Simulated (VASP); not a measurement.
# BeTe: band gap, by functional

BeTe, F-43m (no. 216), 2 atoms in the cell.

| Functional | Gap, path and mesh (eV) | Direct gap, path and mesh (eV) | Gap on the mesh (eV) | c of the potential (pure number) |
|---|---|---|---|---|
| mBJ (c = 1.0) | 2.17 | 3.89 | 2.23 | 1.000 |
| mBJ (c = 1.1) | 2.36 | 4.02 | 2.41 | 1.100 |
| mBJ (c = 1.2) | 2.57 | 4.15 | 2.60 | 1.200 |
| mBJ (c = 1.3) | 2.80 | 4.29 | 2.81 | 1.300 |
| mBJ (c = 1.45) | 3.14 | 4.52 | 3.14 | 1.450 |
| mBJ (c = 1.6) | 3.50 | 4.79 | 3.51 | 1.600 |

Limits: Spin-orbit coupling is left out, and with elements this heavy it changes the gap.

## Input of the first row

INCAR.step1:
```
  PREC = Accurate
  ENCUT = 520
  EDIFF = 1E-5
  ISMEAR = 0
  SIGMA = 0.02
  LREAL = F
  LASPH = T
  GGA_COMPAT = F
  ALGO = Normal
  NELM = 150
  ISIF = 2
  LWAVE = T
  LCHARG = F
  GGA = PE
  NBANDS = 11
  KPAR = 2
```

INCAR.step2:
```
  PREC = Accurate
  ENCUT = 520
  EDIFF = 1E-6
  ISMEAR = 0
  SIGMA = 0.02
  LREAL = F
  LASPH = T
  GGA_COMPAT = F
  ALGO = Normal
  NELM = 300
  ISIF = 0
  LWAVE = F
  LCHARG = F
  ISTART = 1
  METAGGA = MBJ
  CMBJ = 1.0
  NBANDS = 11
  LMIXTAU = T
  KPAR = 2
```

KPOINTS:
```
k-points
0
Gamma
  7 7 7
```

KPOINTS_OPT:
```
path GXWKGLUWLK,UX
10
line-mode
reciprocal
 0.0000000000  0.0000000000  0.0000000000  G
 0.5000000000  0.0000000000  0.5000000000  X

 0.5000000000  0.0000000000  0.5000000000  X
 0.5000000000  0.2500000000  0.7500000000  W

 0.5000000000  0.2500000000  0.7500000000  W
 0.3750000000  0.3750000000  0.7500000000  K

 0.3750000000  0.3750000000  0.7500000000  K
 0.0000000000  0.0000000000  0.0000000000  G

 0.0000000000  0.0000000000  0.0000000000  G
 0.5000000000  0.5000000000  0.5000000000  L

 0.5000000000  0.5000000000  0.5000000000  L
 0.6250000000  0.2500000000  0.6250000000  U

 0.6250000000  0.2500000000  0.6250000000  U
 0.5000000000  0.2500000000  0.7500000000  W

 0.5000000000  0.2500000000  0.7500000000  W
 0.5000000000  0.5000000000  0.5000000000  L

 0.5000000000  0.5000000000  0.5000000000  L
 0.3750000000  0.3750000000  0.7500000000  K

 0.6250000000  0.2500000000  0.6250000000  U
 0.5000000000  0.0000000000  0.5000000000  X
```

POSCAR:
```
BeTe
1.0
    0.0000000000      2.7700000000      2.7700000000
    2.7700000000      0.0000000000      2.7700000000
    2.7700000000      2.7700000000      0.0000000000
Te Be
1 1
Direct
    0.7500000000      0.7500000000      0.7500000000
    0.0000000000      0.0000000000      0.0000000000
```

Commands (each step's output is kept before the next begins):
```
cat potpaw_PBE.64/Te/POTCAR potpaw_PBE.64/Be/POTCAR > POTCAR
cp INCAR.step1 INCAR
mpirun -np 2 vasp_std > vasp.out
cp INCAR.step2 INCAR
mpirun -np 2 vasp_std > vasp.out
```

Changes of the last row against the first:
```
(step 2)
- CMBJ = 1.0
+ CMBJ = 1.6
```

VASP 6.6.1 took 43 s on 2 cores (Intel Xeon Platinum 8259CL @ 2.50GHz (Skylake/Cascade Lake)), a shared host.
